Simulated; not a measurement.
Level of theory: DFT PBE, scalar-relativistic, plane waves, PAW. All cells share a 420 eV cutoff and Γ-centred k meshes spaced at most about 0.3 Å⁻¹ (2π included). No spin polarisation.

These are static total energies at zero pressure.

Two relaxed structures of Sn3SeS2:

A.

```xyz
12
Lattice="6.2570 0.0000 0.0000 0.0000 4.3896 0.0000 -2.1983 0.0000 11.6802" Properties=species:S:1:pos:R:3 pbc="T T T"
Sn    1.2848    0.8384    8.2848
Sn   -0.0115    0.9294    4.4554
Sn    4.8315    0.9379    0.4151
Sn    4.0702    3.1242    7.2247
Sn    2.7739    3.0332    3.3953
Sn   -0.7728    3.1327   11.2650
Se   -1.2905    1.2727    9.1731
Se    5.3492    3.4675    2.5070
S     3.7652    1.3029    5.2266
S     2.4048    1.3042    1.3530
S     0.2935    3.4977    6.4535
S     1.6539    3.4989   10.3271
```

B.

```xyz
12
Lattice="2.0871 -5.9631 0.0000 2.0871 5.9631 0.0000 0.0000 0.0000 12.5508" Properties=species:S:1:pos:R:3 pbc="T T T"
Sn    2.0871    1.5162    0.9527
Sn    2.0871    1.5162    5.3227
Sn    2.0871    1.6048    9.4131
Sn    2.0871   -1.6048    3.1377
Sn    2.0871   -1.5162    7.2281
Sn    2.0871   -1.5162   11.5980
Se    2.0871    4.3472    9.4131
Se    2.0871   -4.3472    3.1377
S     2.0871    4.1137    1.0727
S     2.0871    4.1137    5.2027
S     2.0871   -4.1137    7.3481
S     2.0871   -4.1137   11.4780
```

**Question.** Which placement of the atoms is lower in energy, and by how much?

**Answer.** A is lower, by 9 meV/atom. The two share one framework of sites and differ in which element sits where. A has space group P2_1 (No. 4), 26.7 Å³/atom and a gap of 0.83 eV on its mesh; B has space group Cmcm (No. 63), 26.0 Å³/atom and a gap of 0.23 eV. Counting S or Se atoms around Sn (for each partner element, those within 1.25 times its shortest distance or 1.15 times the sum of covalent radii, where it is the nearest in units of that sum or under 1.3; a plus sign parts groups by distance over the sum of covalent radii; a slash parts the counts of unlike sites), A has Sn 3+2 and B has Sn 1+4/5. Origin: A, invented, then shaken at random and relaxed again; B, invented. Shaken at random and relaxed again, B came back.

No dispersion correction is applied, so the spacing and binding between layers, chains or molecules are poorly described (P2_1, Cmcm), and this can change margins and order among such cells. Kohn–Sham gaps at this level usually fall short of measured ones. Cells without such a test can be saddle points.
